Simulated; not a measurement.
Computed with DFT PBE, scalar-relativistic, plane waves, PAW. Several structures of Sc₄SiS₂ were relaxed, and the powder pattern of one of them was computed from 10° to 70° in 2θ (λ = 1.5406 Å; lines under 1 % are left out).

Cu Kα1 powder pattern (kinematic, no thermal factors).
2θ (°) (relative intensity): 13.82 (4), 27.85 (5), 29.09 (27), 29.93 (20), 32.34 (14), 35.01 (1), 36.03 (100), 40.70 (31), 42.31 (1), 46.14 (23), 49.81 (6), 51.56 (40), 52.17 (6), 57.53 (4), 58.72 (4), 59.61 (3), 60.30 (3), 60.77 (2), 62.19 (2), 63.85 (1), 64.51 (15), 65.75 (3), 67.69 (6), 68.83 (1)

Question: Which structure gives it?
A.

```
Sc Si S
1.0
     5.22506    0.00000    0.00000
     0.00000    5.22506    0.00000
     0.00000    0.00000    5.22836
Sc Si S
4 1 2
Direct
  0.00000 0.00000 0.00000
  0.50000 0.50000 0.00000
  0.00000 0.50000 0.50000
  0.50000 0.00000 0.50000
  0.00000 0.00000 0.50000
  0.00000 0.50000 0.00000
  0.50000 0.00000 0.00000
```

B.

```
Sc Si S
1.0
     3.54194    0.00000    0.00000
    -1.77097    3.06741    0.00000
     0.00000    0.00000   12.80498
Sc Si S
4 1 2
Cartesian
  0.0000 2.0449 5.1078
  0.0000 2.0449 1.7388
  1.7710 1.0225 7.6972
  1.7710 1.0225 11.0661
  0.0000 0.0000 0.0000
  1.7710 1.0225 3.4078
  0.0000 2.0449 9.3972
```

C.

```
Sc Si S
1.0
     1.80515    1.04221   12.27223
    -1.80515    1.04221   12.27223
     0.00000   -2.08441   12.27223
Sc Si S
4 1 2
Direct
  0.86871 0.86871 0.86871
  0.62042 0.62042 0.62042
  0.13129 0.13129 0.13129
  0.37958 0.37958 0.37958
  0.00000 0.00000 0.00000
  0.24424 0.24424 0.24424
  0.75577 0.75577 0.75577
```

D.

```
Sc Si S
1.0
     6.30154    0.00000    0.00000
     0.00000    3.67890    0.00000
    -2.11485    0.00000    6.13666
Sc Si S
4 1 2
Direct
  0.75060 0.50000 0.75391
  0.24953 0.00000 0.75312
  0.24940 0.50000 0.24610
  0.75047 0.00000 0.24688
  0.50000 0.00000 0.50000
  0.00000 0.00000 0.00000
  0.50000 0.50000 0.00000
```

Answer: B. Its strongest line, at 2θ = 36.03°, has d = λ/(2 sin θ) = 2.491 Å and is the (1 0 3) reflection of the conventional P-3m1 cell with a = 3.542 Å, c = 12.805 Å. The others have their strongest lines at 34.3° (A); 34.7° (C); 34.3° (D).

The cells needn't be stable.
